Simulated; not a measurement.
# Relaxing HgBr$_{2}$ in the fluorite type

First guess:

```
CELL_PARAMETERS angstrom
0.00000 3.04373 3.04373
3.04373 0.00000 3.04373
3.04373 3.04373 0.00000
ATOMIC_POSITIONS crystal
Hg 0.00000 0.00000 0.00000
Br 0.25000 0.25000 0.25000
Br 0.75000 0.75000 0.75000
```

Level of theory: DFT, PBE, PAW with the program's default frozen-core files, scalar-relativistic.

Cell and atoms relax within the symmetry of the start on a 9×9×9 k mesh with 0.03 eV Fermi–Dirac smearing.

The start is built from a prototype, known or not as a phase of this compound; the cutoff is 420 eV.

No spin–orbit coupling, which matters for the heavy atoms here.

What is the pressure of the first guess?

53.8 GPa.

What does it relax to?

a = 7.106 Å, b = 7.106 Å, c = 7.106 Å, α = 90.00°, β = 90.00°, γ = 90.00° (conventional cell), 29.90 Å³ per atom:
Space group Fm-3m (No. 225). a = 7.106 Å, b = 7.106 Å, c = 7.106 Å, α = 90.00°, β = 90.00°, γ = 90.00°
| atom | site | symmetry | x | y | z |
| --- | --- | --- | --- | --- | --- |
| Hg | 4a | m-3m | 0.0000 | 0.0000 | 0.0000 |
| Br | 8c | -43m | 0.2500 | 0.7500 | 0.7500 |

How much energy does the relaxation release?

1172 meV/atom.

Run time: the run behind this (3 atoms in its input) took 20 s (wall time) on one thread (processor not recorded). The program was a development build.
